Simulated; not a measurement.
Theory: DFT PBE, scalar-relativistic, plane waves, PAW. Settings: cutoff 420 eV, Γ-centred meshes spaced at most about 0.3 Å⁻¹ (2π included), Gaussian smearing. No spin polarisation.

These are static total energies at zero pressure.

Compare these two cells of Al2GaP3, each relaxed at this level.

A. Space group Cc (No. 9), monoclinic, a = 6.746 Å, b = 11.683 Å, c = 6.746 Å, β = 109.5°. Al on its first site is surrounded by 4 P at 2.38 Å; Al on its second site is surrounded by 4 P at 2.38 Å; around Ga lie 4 P at 2.39 Å; around P on its first site lie 3 Al at 2.38 Å and 1 Ga at 2.39 Å; P on its second site is surrounded by 2 Al at 2.38 Å and 2 Ga at 2.39 Å; 1 more site not described.

B. Space group I-4m2 (No. 119), tetragonal, a = 3.896 Å, c = 16.512 Å. Al is surrounded by 4 P at 2.38 Å; around Ga lie 4 P at 2.39 Å; P on a site of symmetry 2mm is surrounded by 2 Al at 2.38 Å and 2 Ga at 2.39 Å; P on a site of symmetry -4m2 has 4 Al at 2.38 Å.

Task: Which is lower in energy, and by how much?

Result: They are level within the accuracy (under 1 meV/atom apart). A has Al and Ga ordered on zinc blende sites, space group Cc (No. 9), 20.9 Å³/atom and a gap of 1.66 eV on its mesh; B has Al and Ga ordered on zinc blende sites, space group I-4m2 (No. 119), 20.9 Å³/atom and a gap of 1.64 eV. Both come from invented guesses. Shaken at random and relaxed again, B came back.

Kohn–Sham gaps at this level usually fall short of measured ones. Cells without such a test can be saddle points.
